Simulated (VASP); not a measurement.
Write the native input for VASP 6.6.1 that does the following.

```yaml
Task: single point
Functional: LDA
Potentials_or_basis: VASP PAW LDA potentials, release 64 (Si, Co)
Cutoff: 520 eV
k_mesh: 12 × 12 × 1
Occupations: gaussian, width 0.05 eV
Spin: no spin polarisation
Dipole_correction: no
Further_INCAR_settings: LREAL = Auto; ALGO = Fast; EDIFF = 1e-06; NBANDS = 86
```

The structure of Co5Si22 (an interface model) lies in POSCAR:

```
Co5Si22
1.0
    3.8402969286      0.0000000000      0.0000000000
   -1.9201484643      3.3257946983      0.0000000000
    0.0000000000      0.0000000000     34.2375095188
Si Co
22 5
Direct
    0.3333333333      0.6666666667     -0.0052142244
    0.6666666667      0.3333333333      0.0174718467
    0.6666666667      0.3333333333      0.0861760409
    0.0000000000      0.0000000000      0.1090656151
    0.0000000000      0.0000000000      0.1777761732
    0.3333333333      0.6666666667      0.2006711491
    0.3333333333      0.6666666667      0.2693738873
    0.6666666667      0.3333333333      0.2922688633
    0.6666666667      0.3333333333      0.3609794214
    0.0000000000      0.0000000000      0.3838689956
    0.0000000000      0.0000000000      0.4525731897
    0.3333333333      0.6666666667      0.4752592609
    0.3333333333      0.6666666667      0.5441728664
    0.0000000000      0.0000000000      0.5795906936
    0.6666666667      0.3333333333      0.6272531583
    0.3333333333      0.6666666667      0.6682244212
    0.0000000000      0.0000000000      0.7141379098
    0.6666666667      0.3333333333      0.7559071267
    0.3333333333      0.6666666667      0.8018206153
    0.0000000000      0.0000000000      0.8427918782
    0.6666666667      0.3333333333      0.8904543428
    0.3333333333      0.6666666667      0.9258721701
    0.6666666667      0.3333333333      0.5615094122
    0.0000000000      0.0000000000      0.6464117064
    0.3333333333      0.6666666667      0.7350225182
    0.6666666667      0.3333333333      0.8236333300
    0.0000000000      0.0000000000      0.9085356242
```

The cell was built by a generator and needn't be a form met in nature.

The input as run:

INCAR

```
ALGO = Fast
EDIFF = 1E-6
ENCUT = 520
ISIF = 2
ISMEAR = 0
LASPH = T
LCHARG = F
LREAL = Auto
LWAVE = F
NBANDS = 86
NELM = 100
PREC = Accurate
SIGMA = 0.05
```

KPOINTS

```
k-points
0
Gamma
  12 12 1
```

Potentials or basis: VASP PAW LDA potentials, release 64 (Si, Co).

The run is started by

```console
$ cat potpaw_LDA.64/Si/POTCAR potpaw_LDA.64/Co/POTCAR > POTCAR
$ mpirun -np 1 vasp_std > vasp.out
```

It gave:

The pressure is -3.5 GPa, the largest force is 0.189 eV/Å and the band gap on the k mesh is none (metal or under the smearing width).

Run time: 17 min on 1 thread of Intel(R) Xeon(R) 6975P-C (Granite Rapids), on a shared host, peak memory 0.63 GiB.
